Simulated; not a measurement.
All numbers below come from an electronic-structure code, DFT PBE, scalar-relativistic, plane waves, PAW. Settings: cutoff 420 eV, Γ-centred meshes spaced at most about 0.3 Å⁻¹, and about 0.25 Å⁻¹ or finer for metals (2π included), Gaussian smearing. No spin polarisation.

All energies are static (0 K, no zero-point motion).

Problem. Which of these relaxed structures of Zr3ZnN2 is the lowest in energy?
A. Space group Cmmm (No. 65), orthorhombic, a = 5.708 Å, b = 12.327 Å, c = 3.078 Å. Around Zr on a site of symmetry m2m lie 4 N at 2.15 Å, 1 Zn at 2.61 Å and 4 Zr at 3.01–3.08 Å; Zr on a site of symmetry mmm has 2 Zr at 3.08 Å, 4 Zn at 3.24 Å and 4 N at 3.40 Å; Zn has 2 Zr at 2.61 Å, 2 Zn at 3.08 Å and 4 Zr at 3.24 Å; N has 4 Zr at 2.15 Å, 2 N at 2.85 Å, 2 N at 3.08 Å and 2 Zr at 3.40 Å.
B. Space group P6/mmm (No. 191), hexagonal, a = 5.967 Å, c = 3.040 Å. Around Zr lie 4 N at 2.30 Å, 6 Zr at 2.98–3.04 Å and 4 Zn at 3.35 Å; Zn has 2 Zn at 3.04 Å, 12 Zr at 3.35 Å and 6 N at 3.44 Å; around N lie 6 Zr at 2.30 Å, 2 N at 3.04 Å, 3 N at 3.44 Å and 3 Zn at 3.44 Å.

Solution. B. The other, A, lies 191 meV/atom higher. Counting N atoms around Zn and Zr (those within 1.25 times the shortest such distance or 1.15 times the sum of covalent radii, 1.27 where that leaves under three; the shortest distance is added where it exceeds 1.18 times the sum of covalent radii; a slash parts the counts of unlike sites): B has Zr 4, Zn 6 from 3.4 Å; A has Zr 4/4 from 3.4 Å, Zn 8 from 3.7 Å. Both come from invented guesses. The lowest form computed isn't among them: it has space group P6/mmm (No. 191), 15.9 Å³/atom and lies 44 meV/atom below the best shown.

Cells relaxed within their symmetry can be saddle points. Some structure types and database cells were kept out of the candidates from the start, so a known form may be missing.
